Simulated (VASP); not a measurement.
# Rh (an interface model) in VASP: a series of runs

The runs below take Rh (an interface model) through relaxation of cell and atoms, single point, with PBE.

All numbers are computed with VASP 6.6.1; they aren't measurements. Logs are shortened: lines on timing, memory, paths and dates and some standing lists are left out, and cuts for length are marked.

**1. Starting point**

The cell holds a interface, 5 atoms: a = 2.708 Å, b = 2.708 Å, c = 11.056 Å, α = 90.00°, β = 90.00°, γ = 120.00°.

The cell was built by a generator and needn't be a form met in nature.

**2. Relaxation of cell and atoms, PBE**

The input, INCAR:

```
PREC = Accurate ; ENCUT = 700
EDIFF = 1E-6 ; ISMEAR = 1
SIGMA = 0.1 ; LREAL = F
LASPH = T ; NELM = 120
ALGO = Fast ; ISIF = 3
LWAVE = F ; LCHARG = F
GGA = PE ; IBRION = 2
NSW = 90 ; EDIFFG = -0.01
LATTICE_CONSTRAINTS = .FALSE. .FALSE. .TRUE. ; KPAR = 2
```

The input, KPOINTS:

```
Automatic mesh
0
Gamma
  20 20 7
```

The input, POSCAR:

```
Rh
1.0
    2.7081765100      0.0000000000      0.0000000000
   -1.3540882600      2.3453496800      0.0000000000
    0.0000000000      0.0000000000     11.0560803100
Rh
5
Direct
    0.0000000000      0.0000000000      0.0000000000
    0.3333330000      0.6666670000      0.2000000700
    0.6666670000      0.3333330000      0.4000001500
    0.0000000000      0.0000000000      0.6000002200
    0.3333330000      0.6666670000      0.8000002900
```

Potentials or basis: VASP PAW PBE potentials, release 64 (Rh_pv).

Run with:

```bash
$ cat potpaw_PBE.64/Rh_pv/POTCAR > POTCAR
$ mpirun -np 2 vasp_std > vasp.out
```

OUTCAR:

```text
PREC = Accurate
   ENCUT = 700
   EDIFF = 1E-6
   ISMEAR = 1
   LREAL = F
   LASPH = T
   NELM = 120
   ISIF = 3
   GGA = PE
   IBRION = 2
   NSW = 90
   EDIFFG = -0.01

 ion  position               nearest neighbor table
   1  0.000  0.000  0.000-   5 2.71   5 2.71   5 2.71   2 2.71   2 2.71   2 2.71
   2  0.333  0.667  0.200-   1 2.71   3 2.71   3 2.71   1 2.71   1 2.71   3 2.71
   3  0.667  0.333  0.400-   4 2.71   2 2.71   2 2.71   4 2.71   4 2.71   2 2.71
   4  0.000  0.000  0.600-   3 2.71   5 2.71   3 2.71   5 2.71   3 2.71   5 2.71
   5  0.333  0.667  0.800-   1 2.71   1 2.71   1 2.71   4 2.71   4 2.71   4 2.71

  LATTYP: Found a hexagonal cell.
 ALAT       =     2.7081765100
 C/A-ratio  =     4.0824814295

  Lattice vectors:

 A1 = (   2.7081765100,   0.0000000000,   0.0000000000)
 A2 = (  -1.3540882600,   2.3453496800,   0.0000000000)
 A3 = (   0.0000000000,   0.0000000000,  11.0560803100)

Analysis of symmetry for initial positions (statically):
=====================================================================
 Subroutine PRICEL returns:
 Original cell was already a primitive cell.

 Routine SETGRP: Setting up the symmetry group for a
 hexagonal supercell.

 Subroutine GETGRP returns: Found 12 space group operations
 (whereof  6 operations were pure point group operations)
 out of a pool of 24 trial point group operations.

The static configuration has the point symmetry C_3v.
 The point group associated with its full space group is D_3d.

Analysis of symmetry for dynamics (positions and initial velocities):
=====================================================================
 Subroutine PRICEL returns:
 Original cell was already a primitive cell.

 Routine SETGRP: Setting up the symmetry group for a
 hexagonal supercell.

 Subroutine GETGRP returns: Found 12 space group operations
 (whereof  6 operations were pure point group operations)
 out of a pool of 24 trial point group operations.

The dynamic configuration has the point symmetry C_3v.
 The point group associated with its full space group is D_3d.

 Subroutine INISYM returns: Found 12 space group operations
 (whereof  6 operations are pure point group operations),
 and found     1 'primitive' translations

----------------------------------------------------------------------------------------

                                     Primitive cell

  volume of cell :      70.2240

  direct lattice vectors                    reciprocal lattice vectors
[... 105 lines left out ...]
   NUPDOWN=      -1.0000    fix difference up-down
   EMIN   =  10.00;   EMAX   =-10.00  energy-range for DOS
   EFERMI =   0.00;   METHOD = LEGACY
   ISMEAR =     1;   SIGMA  =   0.10  broadening in eV -4-tet -1-fermi 0-gaus
   EFERMI_NEDOS =   21; number of points for ismear=-14 and -15
   IALGO  =     68    algorithm
   IMIX   =      4    mixing-type and parameters
     AMIX     =   0.40;   BMIX     =  1.00
     AMIX_MAG =   1.60;   BMIX_MAG =  1.00
  volume/ion in A,a.u.               =      14.04        94.78
  Fermi-wavevector in a.u.,A,eV,Ry     =   1.673401  3.162269 38.099995  2.800271
  Thomas-Fermi vector in A             =   2.758379
   LORBIT       =      0    0 simple, 1 ext, 2 COOP (PROOUT), +10 PAW based schemes
   GGA     = PE    functional components
   LHFCALC =     F    Hartree Fock is set to
   AEXX    =    0.0000 exact exchange contribution
   IVDW    =     0    specifies the selected vdW correction
   LEPSILON=     F    determine dielectric tensor
   LRPA    =     F    only Hartree local field effects (RPA)
 conjugate gradient relaxation of ions
 non-spin polarized calculation
 RMM-DIIS sequential band-by-band and
 Methfessel and Paxton  Order N= 1 SIGMA  =   0.10
  energy-cutoff  :      700.00
  volume of cell :       70.22
 maximum number of plane-waves:      2984
   NGX = 11   NGY = 11   NGZ = 47

--------------------------------------- Ionic step        1  -------------------------------------------

 number of electron      74.9999992 magnetization

 Free energy of the ion-electron system (eV)
  ---------------------------------------------------
  ext. energy  EPLUGINS =         0.00000000
  ---------------------------------------------------
  free energy    TOTEN  =       -36.21594244 eV

  energy without entropy =      -36.21662796  energy(sigma->0) =      -36.21617095

------------------------ aborting loop because EDIFF is reached ----------------------------------------

  FORCE on cell =-STRESS in cart. coord.  units (eV):
  Direction    XX          YY          ZZ          XY          YZ          ZX
  --------------------------------------------------------------------------------------
  -------------------------------------------------------------------------------------
  Total        0.2390968      0.2390968     -0.0089709     -0.0000000      0.0000000     -0.0000000
  in kB        5.4550472      5.4550473     -0.2046723     -0.0000000      0.0000000     -0.0000000
  external PRESSURE =       3.5684741 kB  Pullay stress =       0.0000000 kB
[... 221 lines left out ...]
--------------------------------------- Ionic step        7  -------------------------------------------

 number of electron      74.9999992 magnetization

 Free energy of the ion-electron system (eV)
  ---------------------------------------------------
  ext. energy  EPLUGINS =         0.00000000
  ---------------------------------------------------
  free energy    TOTEN  =       -36.21687529 eV

  energy without entropy =      -36.21748051  energy(sigma->0) =      -36.21707703

 E-fermi :  11.5419     XC(G=0): -13.8937

 val. band max:       11.5402190982   @ k =  -0.1500   0.3500   0.1429
 cond. band min:      11.5435968982   @ k =   0.3500   0.2000   0.4286
 fundamental gap:      0.0033777999
 Fermi energy:        11.5419089884

 k-point     1 :       0.0000    0.0000    0.0000
  band No.  band energies     occupation
      1     -35.4486      2.00000
      2     -35.4318      2.00000
      3     -35.0644      2.00000
      4     -35.0620      2.00000
      5     -34.9100      2.00000
      6     -34.9100      2.00000
[... 1141 lines left out ...]
     44      16.3774      0.00000
     45      16.6914      0.00000

 [... further k-points ...]

------------------------ aborting loop because EDIFF is reached ----------------------------------------

  FORCE on cell =-STRESS in cart. coord.  units (eV):
  Direction    XX          YY          ZZ          XY          YZ          ZX
  --------------------------------------------------------------------------------------
  -------------------------------------------------------------------------------------
  Total        0.2360497      0.2360497      0.0358662     -0.0000000     -0.0000000      0.0000000
  in kB        5.3854209      5.3854210      0.8182803     -0.0000000     -0.0000000      0.0000000
  external PRESSURE =       3.8630408 kB  Pullay stress =       0.0000000 kB
[... 20 lines left out ...]
  FREE ENERGIE OF THE ION-ELECTRON SYSTEM (eV)
  ---------------------------------------------------
  free  energy   TOTEN  =       -36.2168752886 eV

  energy  without entropy=      -36.2174805067  energy(sigma->0) =      -36.21707703

 reached required accuracy - stopping structural energy minimisation
```

CONTCAR:

```text
Rh
   1.00000000000000
     2.7081765099999999    0.0000000000000000    0.0000000000000000
    -1.3540882599999999    2.3453496800000000    0.0000000000000000
     0.0000000000000000    0.0000000000000000   11.0563000422317437
  Rh
     5
Direct
     0.0000000000000000    0.0000000000000000    0.0006918367741446
     0.3333330000000032    0.6666669999999968    0.2003759950434270
     0.6666669999999968    0.3333330000000032    0.4000001499999968
     1.0000000000000000    0.0000000000000000    0.5996242949565729
     0.3333330000000032    0.6666669999999968    0.7993084532258552

  0.00000000E+00  0.00000000E+00  0.00000000E+00
  0.00000000E+00  0.00000000E+00  0.00000000E+00
  0.00000000E+00  0.00000000E+00  0.00000000E+00
  0.00000000E+00  0.00000000E+00  0.00000000E+00
  0.00000000E+00  0.00000000E+00  0.00000000E+00
```

It took 27 min on 2 MPI ranks of Intel Xeon Platinum 8259CL at 2.50GHz (Skylake/Cascade Lake), shared host; peak memory 0.91 GiB.

What came out:

```yaml
Free_energy: -36.2169 eV
Energy_gained_by_relaxing: 0.2 meV/atom
Ionic_steps: 7
Pressure_after_relaxing: 0.4 GPa
Largest_force_after_relaxing: 0.006 eV/Å
Band_gap_on_the_k_mesh: none (metal or under the smearing width)
```

Forces in eV/Å, atoms in the order of the input:
```
Rh   0.000  0.000  0.002
Rh   0.000  0.000 -0.006
Rh   0.000  0.000  0.000
Rh   0.000  0.000  0.006
Rh   0.000  0.000 -0.002
```

Stress tensor (GPa, compression positive):
```
0.54 0.00 0.00
0.00 0.54 0.00
0.00 0.00 0.08
```

The path:
```tsv
step	energy change (eV)	largest force (eV/Å)	pressure (GPa)	volume (Å³)
1	0.0000	0.1137	0.36	70.22
2	-0.0008	0.0297	0.42	70.22
3	-0.0008	0.0344	0.43	70.22
4	-0.0009	0.0128	0.26	70.25
5	-0.0009	0.0115	0.30	70.26
6	-0.0009	0.0103	0.27	70.26
7	-0.0009	0.0064	0.39	70.23
```

Final structure:
```cif
data_structure
_symmetry_space_group_name_H-M 'P 1'
_symmetry_Int_Tables_number 1
_cell_length_a 2.7082
_cell_length_b 2.7082
_cell_length_c 11.0563
_cell_angle_alpha 90.000
_cell_angle_beta 90.000
_cell_angle_gamma 120.000
_cell_volume 70.23
loop_
_atom_site_label
_atom_site_type_symbol
_atom_site_fract_x
_atom_site_fract_y
_atom_site_fract_z
_atom_site_occupancy
Rh1 Rh 0.00000 0.00000 0.00069 1
Rh2 Rh 0.33333 0.66667 0.20038 1
Rh3 Rh 0.66667 0.33333 0.40000 1
Rh4 Rh 0.00000 0.00000 0.59962 1
Rh5 Rh 0.33333 0.66667 0.79931 1
```

(Continued in part 2 of 2.)
